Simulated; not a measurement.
## Two states of FeF2

```
CELL_PARAMETERS angstrom
4.89919 0.00000 0.00000
0.00000 4.89919 0.00000
0.00000 0.00000 3.22049
ATOMIC_POSITIONS crystal
Fe 0.00000 0.00000 0.00000
Fe 0.50000 0.50000 0.50000
F 0.30400 0.30400 0.00000
F 0.69600 0.69600 0.00000
F 0.80400 0.19600 0.50000
F 0.19600 0.80400 0.50000
```

Level: PBE, with U_eff = 2.27 eV on Fe d (all-electron-ortho-atomic projectors); 420 eV; 5×5×7 Γ-centred mesh; fermi-dirac occupations (width 0.0881 eV); the program, fixed geometry.

State A: Fe1 up, Fe2 down (collinear spin). State B: Fe1 up, Fe2 up (collinear spin).

Task: Which state is lower, and how do they differ?

Result: State A is lower by 9.1 meV an atom at zero smearing.

```csv
state,free energy (meV/atom),largest moment in a small sphere (μB),net moment (μB/cell),gap on mesh (eV),pressure (GPa),largest force (eV/Å)
A,0.0,3.46,0.00,2.20,-0.2,0.35
B,9.1,3.48,8.00,1.87,0.2,0.33
```

Origin: a known structure type with other elements, at an estimated volume, so it need not be a known compound. Caveats: gaps of Fe, Co and Ni magnets come out low on these datasets; an odd or shifted mesh can miss the band edges, so this level's true gap may be smaller.

Run times: of two timed runs behind this (inputs of 6 atoms), the shorter took 54 s of wall time and the longer 73 s, on one thread (processor not recorded). The program was a development build.
